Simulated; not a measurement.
# HfO2 monolayer (1T): modes against uniaxial strain along the armchair direction, normal to a, with the width clamped

Wanted: the shifts of the zone-centre modes of HfO2 monolayer (1T) with strain.

Calculated with an electronic-structure code; DFT PBE, scalar-relativistic, plane waves, PAW; PAW set soft_1.

This is a report of a sequence of runs, with most program output left out.

**1. The structure**

The cell holds 3 atoms: 1 Hf and 2 O. Cell: a = 3.240 Å, b = 3.240 Å, c = 28.308 Å, α = 90.0°, β = 90.0°, γ = 120.0°. Vacuum lies along c. The height across the vacuum is the one that the program set for its solve, not the one typed.

**2. A rough relaxation first**

The start is far from rest, so a relaxation with loose tolerances brings it close first. The program lengthens the typed cell of 20.0 Å along the normal to 28.3 Å, as its cut-off of the electrostatics needs, and moves no atom.

input.yaml

```yaml
crystal:
  lattice:
    - [3.24, 0.0, 0.0]
    - [-1.62, 2.80592, 0.0]
    - [0.0, 0.0, 20.0]
  atoms:
    - { symbol: Hf, position: [0.0, 0.0, 0.5] }
    - { symbol: O, position: [0.333333, 0.666667, 0.55635] }
    - { symbol: O, position: [0.666667, 0.333333, 0.44365] }
  periodic: [true, true, false]
kpoints:
  mp_grid: { grid: [9, 9, 1] }
hamiltonian:
  xc: pbe
  pseudopotentials: { kind: paw, paw: { folder: soft_1 } }
scf:
  occupations: { method: gaussian, width: 0.1 }
output:
  forces: true
  stress: true
  eigenvalues: true
relax:
  adjacent_minimum: "off"
  f_tol: 0.05
  max_steps: 80
  cell: { stress_2d_tol: 0.02 }
```

Launch:

```sh
dft run input.yaml --threads 4 --pin off --max-ram 16384MiB --backend cpu --events-out ev --progress --plain --runs-dir out
```

Elapsed: 14 s, on 4 threads of Arm Neoverse V1, shared host; peak memory 0.57 GiB; 51 s of CPU time.

The steps of the relaxation:

```
step  energy less that of the first step (eV)  largest force component (eV/Å)  volume (Å³)
   1                                   0.0000                          2.3773       257.35
   2                                  -0.3512                          0.5763       260.75
   3                                  -0.3716                          0.0400       259.91
   4                                  -0.3721                          0.0022       259.32
   5                                  -0.3721                          0.0001       259.27
  6*                                  -0.3730                          0.0002       259.27
   7                                  -0.3730                          0.0001       259.32
  8*                                  -0.3730                          0.0001       259.32
```

Relaxation steps marked * repeat the geometry before them on a plane-wave basis chosen anew for their cell, so energy and pressure can jump there.

Forces are held to the 12 operations that the run works with; a distortion that breaks them can't arise in this run.

```
cell as run  before  after  change
      a (Å)   3.240  3.252  +0.4 %
      b (Å)   3.240  3.252  +0.4 %
```

The atoms that moved most (Å, along periodic axes as changes of fractional coordinates times the final cell, across vacuum about the mean position):

```
atom     dx     dy      dz  length
  O3  0.000  0.000   0.157   0.157
  O2  0.000  0.000  -0.157   0.157
```

The relaxed structure:

```cif
data_structure
_symmetry_space_group_name_H-M 'P 1'
_symmetry_Int_Tables_number 1
_cell_length_a 3.2524
_cell_length_b 3.2524
_cell_length_c 28.3080
_cell_angle_alpha 90.000
_cell_angle_beta 90.000
_cell_angle_gamma 120.000
_cell_volume 259.32
loop_
_atom_site_label
_atom_site_type_symbol
_atom_site_fract_x
_atom_site_fract_y
_atom_site_fract_z
_atom_site_occupancy
Hf1 Hf 0.00000 0.00000 0.35326 1
O2 O 0.33333 0.66667 0.38752 1
O3 O 0.66667 0.33333 0.31899 1
```

Numbers from this step:

```
gap on the k-mesh : 4.871 eV
area per atom     : 3.054 Å²
```

The relaxation ends with a largest force component of 1.1e-4 eV/Å.

**3. Bringing the structure to rest**

The cell and atoms are relaxed, since residual forces and stress would shift the frequencies.

input.yaml

```yaml
crystal:
  lattice:
    - [3.2523832784, 0.0, 0.0]
    - [-1.6261916392, 2.816646542, 0.0]
    - [0.0, 0.0, 28.308]
  atoms:
    - { symbol: Hf, position: [0.0, 0.0, 0.3532570298] }
    - { symbol: O, position: [0.3333333333, 0.6666666667, 0.3875245385] }
    - { symbol: O, position: [0.6666666667, 0.3333333333, 0.3189895211] }
  periodic: [true, true, false]
kpoints:
  mp_grid: { grid: [9, 9, 1] }
hamiltonian:
  xc: pbe
  pseudopotentials: { kind: paw, paw: { folder: soft_1 } }
scf:
  occupations: { method: gaussian, width: 0.02 }
output:
  forces: true
  stress: true
  eigenvalues: true
  write_density: true
  write_potential: true
  elf: true
  volumetric_format: npy
relax:
  adjacent_minimum: "off"
  f_tol: 0.005
  max_steps: 80
  cell: { stress_2d_tol: 0.02 }
```

Run time: 4.3 s. Hardware: 4 threads; peak memory 0.58 GiB; 15 s of CPU time.

Little changed from the start: no atom moved by 0.005 Å and no cell edge by 0.1 %.

Electrostatic potential energy in the ac plane at fractional y = 0.000, with atoms of Hf within 0.2 Å of it. With pseudopotentials it is smooth inside the atoms' cores, unlike the true potential.

Ten even steps from '_' (-23 eV) to '@' (0 eV), each cell a mean:
```
@@@@@@@@@@@@@@@@@@@@@@@@@@@@@@@@@@
@@@@@@@@@@@@@@@@@@@@@@@@@@@@@@@@@@
@@@@@@@@@@@@@@@@@@@@@@@@@@@@@@@@@@
@@@@@@@@@@@@@@@@@@@@@@@@@@@@@@@@@@
@@@@@@@@@@@@@@@@@@@@@@@@@@@@@@@@@@
@@@@@@@@@@@@@@@@@@@@@@@@@@@@@@@@@@
@@@@@@@@@@@@@@@@@@@@@@@@@@@@@@@@@@
@@@@@@@@@@@@@@@@@@@@@@@@@@@@@@@@@@
@@@@@@@@@@@@@@@@@@@@@@@@@@@@@@@@@@
@@@@@@@@@@@@@@@@@@@@@@@@@@@@@@@@@@
@@@@@@@@@@@@@@@@@@@@@@@@@@@@@@@@@@
@@@@@@@@@@@@@@@@@@@@@@@@@@@@@@@@@@
@@@@@@@@@@@@@@@@@@@@@@@@@@@@@@@@@@
@@@@@@@@@@@@@@@@@@@@@@@@@@@@@@@@@@
------==++####%%%%%%%%####++==----
__________..==**####**==..________
======++**##%%%%%%%%%%%%##**++====
@@@@@@@@@@@@@@@@@@@@@@@@@@@@@@@@@@
@@@@@@@@@@@@@@@@@@@@@@@@@@@@@@@@@@
@@@@@@@@@@@@@@@@@@@@@@@@@@@@@@@@@@
@@@@@@@@@@@@@@@@@@@@@@@@@@@@@@@@@@
@@@@@@@@@@@@@@@@@@@@@@@@@@@@@@@@@@
@@@@@@@@@@@@@@@@@@@@@@@@@@@@@@@@@@
@@@@@@@@@@@@@@@@@@@@@@@@@@@@@@@@@@
```
Columns run along a (3.3 Å; values clipped at the 3rd and 97th percentile), rows up along c (28.3 Å). Atoms in or near the plane, at fractional coordinates: Hf at (0.00, 0.35).

ELF in the ac plane at fractional y = 0.000, with atoms of Hf within 0.2 Å of it. It is the smooth field of the valence electrons, not physical close to the nuclei.

Ten even steps from '_' (0.00) to '@' (0.84), each cell a mean:
```
__________________________________
__________________________________
__________________________________
__________________________________
__________________________________
__________________________________
__________________________________
__________________________________
__________________________________
__________________________________
__________________________________
__________________________________
__________________________________
__________....::::::::....________
----::::..::==**####**==--..::::--
@@@@@@%%++::..::----::..::++%%@@@@
::::......--++**####**++--......::
____________............__________
__________________________________
__________________________________
__________________________________
__________________________________
__________________________________
__________________________________
```
Columns run along a (3.3 Å), rows up along c (28.3 Å). Atoms in or near the plane, at fractional coordinates: Hf at (0.00, 0.35).

Valence density in the ac plane at fractional y = 0.000, with atoms of Hf within 0.2 Å of it. It is the smooth field of the valence electrons, not physical close to the nuclei.

Ten steps, logarithmic in the rise over the least value, from '_' (0 e/Å³) to '@' (33 e/Å³), each cell a mean:
```
__________________________________
__________________________________
__________________________________
__________________________________
__________________________________
__________________________________
__________________________________
__________________________________
__________________________________
__________________________________
__________________________________
__________________________________
__________________________________
__________________________________
----::........................::--
@@@@##++--::............::--++##@@
::::....____............____....::
__________________________________
__________________________________
__________________________________
__________________________________
__________________________________
__________________________________
__________________________________
```
Columns run along a (3.3 Å), rows up along c (28.3 Å). Atoms in or near the plane, at fractional coordinates: Hf at (0.00, 0.35).

**4. Tight relaxation**

Phonons need small forces and stress, so the relaxation is finished with tight tolerances on 9×9×1 k points.

input.yaml, the sections that differ from step 3:

```yaml
scf:
  occupations: { method: fixed }
output:
  forces: true
  stress: true
  eigenvalues: true
relax:
  adjacent_minimum: "off"
  f_tol: 0.001
  max_steps: 60
  cell: { stress_2d_tol: 0.002 }
# crystal, kpoints, hamiltonian: as in step 3
```

Elapsed: 4.5 s, on 4 threads; peak memory 0.58 GiB.

Little changed from the start: no atom moved by 0.005 Å and no cell edge by 0.1 %.

The largest force component left is 0.11 meV/Å, within the tolerances set.

**5. Modes at rest**

Phonons follow from the second derivative of the energy, found here by linear response.

The modes at rest are the reference of the series.

input.yaml, as its differences from that of step 4:

```diff
@@ -18,9 +18,4 @@
 output:
-  forces: true
-  stress: true
   eigenvalues: true
-relax:
-  adjacent_minimum: "off"
-  f_tol: 0.001
-  max_steps: 60
-  cell: { stress_2d_tol: 0.002 }
+phonons:
+  method: dfpt
```

The job ended after 35 s (4 threads; peak memory 0.95 GiB).

Numbers from this step:

```yaml
sum_rule_residual_before_enforcement: 7.71e-5 eV/Å²
point_group: -3m
highest_optical_mode_at_the_zone_centre_no_lo_to_term: 537.7 cm⁻¹
lowest_optical_zone_centre_mode: 257.2 cm⁻¹
```

Without the LO-TO term. Patterns of degenerate modes are one choice out of their space. Modes at Γ, with each element's share of the kinetic energy:

```
mode  frequency (cm⁻¹)  symmetry  Hf %  O %
   1               0.0  acoustic    85   15
   2               0.0  acoustic    85   15
   3               0.0  acoustic    85   15
   4             257.2        Eu    15   85
   5             257.2        Eu    15   85
   6             505.1        Eg     0  100
   7             505.1        Eg     0  100
   8             522.3       A2u    15   85
   9             537.7       A1g     0  100
```

Displacements in mode 5 (257.2 cm⁻¹), the largest set to 1:
```
Hf1  0.00 -0.18  0.00
O2   0.00  1.00  0.00
O3   0.00  1.00  0.00
```

Displacements in mode 9 (537.7 cm⁻¹), the largest set to 1:
```
Hf1  0.00  0.00  0.00
O2   0.00  0.00  1.00
O3   0.00  0.00 -1.00
```

Before it was imposed, the acoustic sum rule was missed by 7.7e-5 eV/Å². Small misses are needed for a sound result but don't prove that mesh and cutoff are converged. The lowest optical mode is real, 257 cm⁻¹.

**6. Relaxation of a member: uniaxial strain of +5 % along the armchair direction, normal to a, with the width clamped**

The cell takes a uniaxial strain of +5 % along the armchair direction, normal to a, with the width clamped. The cell is held, and the atoms relax in it.

input.yaml, the sections that differ from step 5:

```yaml
crystal:
  lattice:
    - [3.2523832784, 0.0, 0.0]
    - [-1.6261916392, 2.957478869, 0.0]
    - [0.0, 0.0, 28.308]
  atoms:
    - { symbol: Hf, position: [0.0, 0.0, 0.3532570298] }
    - { symbol: O, position: [0.3324320805, 0.664864161, 0.3864863684] }
    - { symbol: O, position: [0.6675679195, 0.335135839, 0.3200276912] }
  periodic: [true, true, false]
output:
  forces: true
  stress: true
  eigenvalues: true
relax:
  adjacent_minimum: "off"
  f_tol: 0.001
  max_steps: 60
# kpoints, hamiltonian, scf: as in step 5
# phonons: removed
```

Wall time 11 s (4 threads); peak memory 0.6 GiB.

Step by step:

```
step  energy less that of the first step (eV)  largest force component (eV/Å)
   1                                   0.0000                          0.1094
   2                                  -0.0006                          0.0548
   3                                  -0.0008                          0.0038
   4                                  -0.0008                          0.0006
```

The run keeps the 4 symmetry operations that it works with, so distortions that break them were not tested.

Final coordinates:

```
Hf O
1.0
     3.25238    0.00000    0.00000
    -1.62619    2.95748    0.00000
     0.00000    0.00000   28.30800
Hf O
1 2
Cartesian
  0.0000 0.0000 10.0000
  0.0000 1.9670 10.9336
  1.6262 0.9905 9.0664
```

Numbers from this step:

```yaml
gap_on_the_k_mesh: 4.623 eV
area_per_atom: 3.206 Å²
```

The largest force component left is 0.63 meV/Å.

**7. Modes of this member: uniaxial strain of +5 % along the armchair direction, normal to a, with the width clamped**

The zone-centre modes follow for uniaxial strain of +5 % along the armchair direction, normal to a, with the width clamped.

input.yaml, the sections that differ from step 6:

```yaml
crystal:
  lattice:
    - [3.2523832784, 0.0, 0.0]
    - [-1.6261916392, 2.957478869, 0.0]
    - [0.0, 0.0, 28.308]
  atoms:
    - { symbol: Hf, position: [0.0, 0.0, 0.3532570298] }
    - { symbol: O, position: [0.3325407791, 0.6650815582, 0.3862375332] }
    - { symbol: O, position: [0.6674592209, 0.3349184418, 0.3202765264] }
  periodic: [true, true, false]
output:
  eigenvalues: true
phonons:
  method: dfpt
# kpoints, hamiltonian, scf: as in step 6
# relax: removed
```

It took 49 s on 4 threads; peak memory 0.97 GiB.

This step gave:

```
sum-rule residual before enforcement                    : 3.58e-4 eV/Å²
point group                                             : 2/m
highest optical mode at the zone centre (no LO-TO term) : 517.5 cm⁻¹
lowest optical zone-centre mode                         : 167.0 cm⁻¹
```

Without the LO-TO term. Patterns of degenerate modes are one choice out of their space. The modes at Γ (shares of kinetic energy by element, %):

```
mode  frequency (cm⁻¹)  symmetry  Hf %  O %
   1               0.0  acoustic    85   15
   2               0.0  acoustic    85   15
   3               0.0  acoustic    85   15
   4             167.0        Bu    15   85
   5             241.8        Au    15   85
   6             468.3        Ag     0  100
   7             499.2        Bu    15   85
   8             504.8        Bg     0  100
   9             517.5        Ag     0  100
```

Displacements in mode 4 (167.0 cm⁻¹), the largest set to 1:
```
Hf1  0.00 -0.18 -0.02
O2   0.00  1.00  0.11
O3   0.00  1.00  0.11
```

Displacements in mode 6 (468.3 cm⁻¹), the largest set to 1:
```
Hf1  0.00  0.00  0.00
O2   0.00 -1.00 -0.26
O3   0.00  1.00  0.26
```

The lowest optical mode is real, 167 cm⁻¹, and the highest lies at 517.5 cm⁻¹.

For the highest optical mode at the zone centre (no LO-TO term), step 5 gave 538 cm⁻¹; this run, with strain 5 %, gives 518 cm⁻¹ (-4 %).

**8. Relaxation of a member: uniaxial strain of -3 % along the armchair direction, normal to a, with the width clamped**

The cell takes a uniaxial strain of -3 % along the armchair direction, normal to a, with the width clamped. The cell is held, and the atoms relax in it.

input.yaml, the sections that differ from step 7:

```yaml
crystal:
  lattice:
    - [3.2523832784, 0.0, 0.0]
    - [-1.6261916392, 2.7321471457, 0.0]
    - [0.0, 0.0, 28.308]
  atoms:
    - { symbol: Hf, position: [0.0, 0.0, 0.3532570298] }
    - { symbol: O, position: [0.3344793864, 0.6689587728, 0.388068382] }
    - { symbol: O, position: [0.6655206136, 0.3310412272, 0.3184456776] }
  periodic: [true, true, false]
output:
  forces: true
  stress: true
  eigenvalues: true
relax:
  adjacent_minimum: "off"
  f_tol: 0.001
  max_steps: 60
# kpoints, hamiltonian, scf: as in step 7
# phonons: removed
```

Elapsed: 13 s, on 4 threads; peak memory 0.59 GiB.

Relaxation path:

```
step  energy less that of the first step (eV)  largest force component (eV/Å)
   1                                   0.0000                          0.1433
   2                                  -0.0013                          0.0451
   3                                  -0.0014                          0.0072
   4                                  -0.0014                          0.0032
   5                                  -0.0014                          0.0000
```

The run keeps the 4 symmetry operations that it works with, so distortions that break them were not tested.

Final coordinates:

```cif
data_structure
_symmetry_space_group_name_H-M 'P 1'
_symmetry_Int_Tables_number 1
_cell_length_a 3.2524
_cell_length_b 3.1795
_cell_length_c 28.3080
_cell_angle_alpha 90.000
_cell_angle_beta 90.000
_cell_angle_gamma 120.761
_cell_volume 251.54
loop_
_atom_site_label
_atom_site_type_symbol
_atom_site_fract_x
_atom_site_fract_y
_atom_site_fract_z
_atom_site_occupancy
Hf1 Hf 0.00000 0.00000 0.35326 1
O2 O 0.33522 0.67043 0.38835 1
O3 O 0.66478 0.32957 0.31817 1
```

Numbers from this step:

```yaml
gap_on_the_k_mesh: 4.821 eV
area_per_atom: 2.962 Å²
```

The largest force component left is 0.026 meV/Å.

(Continued in part 2 of 2.)

[Logs are printed without paths, hosts, clocks, repeated set-up lines and the standing remarks that a program may print on its own settings, such as how far it seeks lower states.]

[Hosts, paths, dates, database ids (printed as entryN), source tags and the programs' standing remarks are cut or masked in the printed files.]
